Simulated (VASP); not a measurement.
TiRuN2:

```
Ti Ru N
1.0
     3.18967    0.00000    0.00000
     0.00000    3.18967    0.00000
     0.00000    0.00000    4.32793
Ti Ru N
1 1 2
Direct
  0.50000 0.50000 0.50000
  0.00000 0.00000 0.00000
  0.50000 0.50000 0.00000
  0.00000 0.00000 0.50000
```

The cell was built by a generator and needn't be a form met in nature.

- Program: VASP 6.6.1
- Task: relaxation of cell and atoms
- Functional: PBE
- Potentials or basis: VASP PAW PBE potentials, release 64 (Ti_sv, Ru_pv, N)
- Cutoff: 520 eV
- k mesh: 5 × 5 × 4
- Occupations: gaussian, width 0.15 eV
- Spin: no spin polarisation

At the start: pressure -25.5 GPa; volume 11.01 Å³/atom.

Where does the relaxation end?

Over 8 steps the energy falls by 126.6 meV/atom and the volume is 9.76 Å³/atom (-11.3 %); space group P4/mmm (No. 123, to 0.05 Å).

The path:
```tsv
step	energy change (eV)	largest force (eV/Å)	pressure (GPa)	volume (Å³)
1	0.0000	0.0000	-25.46	44.03
2	0.3344	0.0000	57.88	33.79
3	-0.4702	0.0000	-0.07	39.10
4	-0.4708	0.0000	0.82	38.98
5	-0.5044	0.0000	1.40	38.84
6	-0.5057	0.0000	1.21	38.86
7	-0.5055	0.0000	-1.28	39.22
8	-0.5063	0.0000	-0.20	39.03
```

Final structure:
```
Ti Ru N
1.0
     3.01820    0.00000    0.00000
     0.00000    3.01820    0.00000
     0.00000    0.00000    4.28505
Ti Ru N
1 1 2
Direct
  0.50000 0.50000 0.50000
  0.00000 0.00000 0.00000
  0.50000 0.50000 0.00000
  0.00000 0.00000 0.50000
```

Caveat: the k mesh is coarse (spacing up to 0.39 Å⁻¹), so the values aren't converged.

The PBE cell relaxation behind this (4 atoms in its input) took 39 s (wall time) on one MPI rank of Intel Xeon 6975P-C (Granite Rapids). The command was `mpirun -np 1 vasp_std > vasp.out`. The host was shared with other jobs.
